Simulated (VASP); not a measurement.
# AgCl: G0W0 on PBE, by tags set and frequency points

AgCl, Fm-3m (no. 225), 2 atoms in the cell. PBE, GW; PAW potentials Ag_GW, Cl_GW (PBE set).

| Tags set | Frequency points | Quasiparticle gap on the mesh (eV) | Gap of the starting point on the mesh (eV) | Quasiparticle gap at the zone centre (eV) | Starting gap at the zone centre (eV) | Correction of the gap between the band edges on the mesh (eV) | Time (s) |
|---|---|---|---|---|---|---|---|
| NOMEGA = 48, OMEGAMAX left out | 48 | 2.25 | 0.88 | 4.52 | 3.38 | 1.36 | 55 |
| NOMEGA = 48, OMEGAMAX = 30 | 48 | 2.32 | 0.88 | 4.59 | 3.38 | 1.44 | 60 |
| NOMEGA = 96, OMEGAMAX left out | 96 | 2.26 | 0.88 | 4.51 | 3.38 | 1.38 | 58 |
| NOMEGA = 96, OMEGAMAX = 30 | 96 | 2.28 | 0.88 | 4.53 | 3.38 | 1.40 | 61 |
| NOMEGA = 96, OMEGAMAX = 20 | 96 | 2.27 | 0.88 | 4.51 | 3.38 | 1.39 | 57 |
| NOMEGA = 96, OMEGAMAX = 60 | 96 | 2.34 | 0.88 | 4.60 | 3.38 | 1.46 | 59 |
| NOMEGA = 200, OMEGAMAX left out | 200 | 2.26 | 0.88 | 4.52 | 3.38 | 1.38 | 73 |
| NOMEGA = 200, OMEGAMAX = 30 | 200 | 2.25 | 0.88 | 4.51 | 3.38 | 1.37 | 65 |

Limits: the gaps are those between levels on the mesh, so a band edge that lies off it isn't seen.

## Input of the first row

INCAR.step1:
```
SYSTEM = AgCl
  PREC = Accurate
  ENCUT = 300
  ISMEAR = 0
  SIGMA = 0.05
  LASPH = .True.
  LREAL = .False.
  GGA = PE
  ALGO = Normal
  EDIFF = 1E-8
  NELM = 150
  LWAVE = .True.
  LCHARG = .False.
  KPAR = 4
```

INCAR.step2, as INCAR.step1 but for:
```
- ALGO = Normal
- NELM = 150
+ ALGO = Exact
+ NELM = 1
+ ISTART = 1
+ NBANDS = 200
+ LOPTICS = .True.
```

INCAR.step3:
```
SYSTEM = AgCl
  PREC = Accurate
  ENCUT = 300
  ISMEAR = 0
  SIGMA = 0.05
  LASPH = .True.
  LREAL = .False.
  GGA = PE
  ALGO = EVGW0
  NBANDS = 200
  NBANDSGW = 13
  ENCUTGW = 160
  NOMEGA = 48
  PRECFOCK = Fast
  ISTART = 1
  LWAVE = .False.
  LCHARG = .False.
  NELMGW = 1
  KPAR = 4
```

KPOINTS:
```
k-points
0
Gamma
  4 4 4
```

POSCAR:
```
AgCl
1.0
    0.0000000000      2.7350000000      2.7350000000
    2.7350000000      0.0000000000      2.7350000000
    2.7350000000      2.7350000000      0.0000000000
Ag Cl
1 1
Direct
    0.0000000000      0.0000000000      0.0000000000
    0.5000000000      0.5000000000      0.5000000000
```

Commands (each step's output is kept before the next begins):
```
cat potpaw_PBE.64/Ag_GW/POTCAR potpaw_PBE.64/Cl_GW/POTCAR > POTCAR
cp INCAR.step1 INCAR
mpirun -np 4 vasp_std > vasp.out
cp INCAR.step2 INCAR
mpirun -np 4 vasp_std > vasp.out
cp INCAR.step3 INCAR
mpirun -np 4 vasp_std > vasp.out
```

Changes of the last row against the first:
```
(step 3)
- NOMEGA = 48
+ NOMEGA = 200
+ OMEGAMAX = 30
```

VASP 6.6.1 took 55 s on 4 cores (Intel Xeon 6975P-C (Granite Rapids)), a shared host.
